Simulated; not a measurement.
**ZrTiO4: the band gap up the ladder of functionals**

The task here is to estimate one member of a computed series from the others.

Code: an electronic-structure code. PAW datasets, plane waves. No spin polarisation. The prototype was imposed, so other structures may be more stable.

**The structure to begin with**

The cell was relaxed beforehand with r2SCAN.

It is monoclinic, P2_1/m (No. 11); a = 5.308 Å, b = 3.419 Å, c = 7.366 Å, β = 102.7° in the conventional setting, 10.87 Å³ an atom. Near Zr stand 7 O at 2.04–2.33 Å; near O stand 1 Ti at 1.93 Å and 3 Zr at 2.18–2.33 Å; near O stand 2 Zr at 2.04 Å and 1 Ti at 2.05 Å; near Ti stand 5 O at 1.93–2.05 Å; near O stand 1 Ti at 1.94 Å and 1 Zr at 2.04 Å.

Structure file:

Space group P2_1/m (No. 11). a = 5.308 Å, b = 3.419 Å, c = 7.366 Å, α = 90.00°, β = 102.66°, γ = 90.00°
```
atom  site  symmetry       x       y       z
  Zr    2e         m  0.7519  0.7500  0.8328
   O    2e         m  0.0587  0.2500  0.8733
   O    2e         m  0.5565  0.2500  0.8636
  Ti    2e         m  0.7789  0.7500  0.3365
   O    2e         m  0.0911  0.2500  0.3958
   O    2e         m  0.6153  0.2500  0.3620
```

The first run:

File input.yaml:

```yaml
crystal:
  lattice:
    - [5.275309586, 0.0, -0.5895211207]
    - [0.0, 3.4190832238, 0.0]
    - [-0.8059669643, 0.0, 7.3222580475]
  atoms:
    - { symbol: Zr, position: [0.7518918728, 0.75, 0.8327987172] }
    - { symbol: Zr, position: [0.2481081272, 0.25, 0.1672012828] }
    - { symbol: O, position: [0.0587430895, 0.25, 0.873304087] }
    - { symbol: O, position: [0.556506023, 0.25, 0.8635776559] }
    - { symbol: O, position: [0.443493977, 0.75, 0.1364223441] }
    - { symbol: O, position: [0.9412569105, 0.75, 0.126695913] }
    - { symbol: Ti, position: [0.7789234615, 0.75, 0.3364811187] }
    - { symbol: Ti, position: [0.2210765385, 0.25, 0.6635188813] }
    - { symbol: O, position: [0.0910720431, 0.25, 0.3957725031] }
    - { symbol: O, position: [0.6153415509, 0.25, 0.3619598974] }
    - { symbol: O, position: [0.3846584491, 0.75, 0.6380401026] }
    - { symbol: O, position: [0.9089279569, 0.75, 0.6042274969] }
kpoints:
  mp_grid: { grid: [6, 8, 4] }
  band_path:
    path:
      - [0.0, 0.0, 0.0]
      - [-1.491499893584e-34, 0.5, -1.640244780385e-18]
      - [6.817848793624e-18, 0.5, 0.5]
      - [6.817848793624e-18, 2.680082336711e-35, 0.5]
      - [0.0, 0.0, 0.0]
      - [-0.5, -4.407431660626e-19, 0.5]
      - [-0.5, 0.5, 0.5]
      - [-1.491499893584e-34, 0.5, -1.640244780385e-18]
      - [-0.5, 0.5, 5.037131570695e-17]
      - [-0.5, -4.407431660626e-19, 5.037131570695e-17]
      - [0.0, 0.0, 0.0]
    npoints: 10
hamiltonian:
  xc: pbe
scf:
  occupations: { method: fermi_dirac, width: 0.02 }
  n_extra_bands: 7
output:
  forces: true
  stress: true
  eigenvalues: true
```

Among the steps run: PBE band path; Single point with r2SCAN; HSE06 at the same geometry; PBE+SOC; PBE0 at the same geometry.

One table of the session follows, with a row left open; its other results are not shown here.

```
  level  gap (eV)
    PBE      2.89
 r2SCAN      3.28
  HSE06         ?
PBE+SOC      2.89
   PBE0      5.30
```

**Question.** Estimate the row for HSE06.

**Answer.** gap (eV): 4.54. In the column «gap (eV)» it lies between r2SCAN (3.28) and PBE0 (5.30).

Meshes: PBE 6×8×4, r2SCAN 6×8×4, HSE06 4×4×2, PBE+SOC 6×8×4, PBE0 4×4×2

The gap runs from 2.89 eV (PBE+SOC) to 5.30 eV (PBE0). PBE reaches 64 % of the HSE06 value, and r2SCAN 72 %. PBE0 lies 0.76 eV above HSE06, which differs from it by screening the long-range exchange.

Limits of these values: Warnings in the runs' records: stress scf threshold loose, stress exchange threshold loose.

Time and hardware: 5 timed runs behind this (inputs of 12 atoms) took 4.9 s to 2 min of wall time each (median 38 s), on one NVIDIA H100 GPU, with 2 threads of AMD EPYC 7R13 (Zen 3). For example: r2SCAN single point, 4.9 s; PBE band structure, 15 s; HSE06 single point, 46 s; PBE0 single point, 2 min. The times give a sense of scale, and aren't a controlled comparison. The hosts were shared, and the program was a development build.
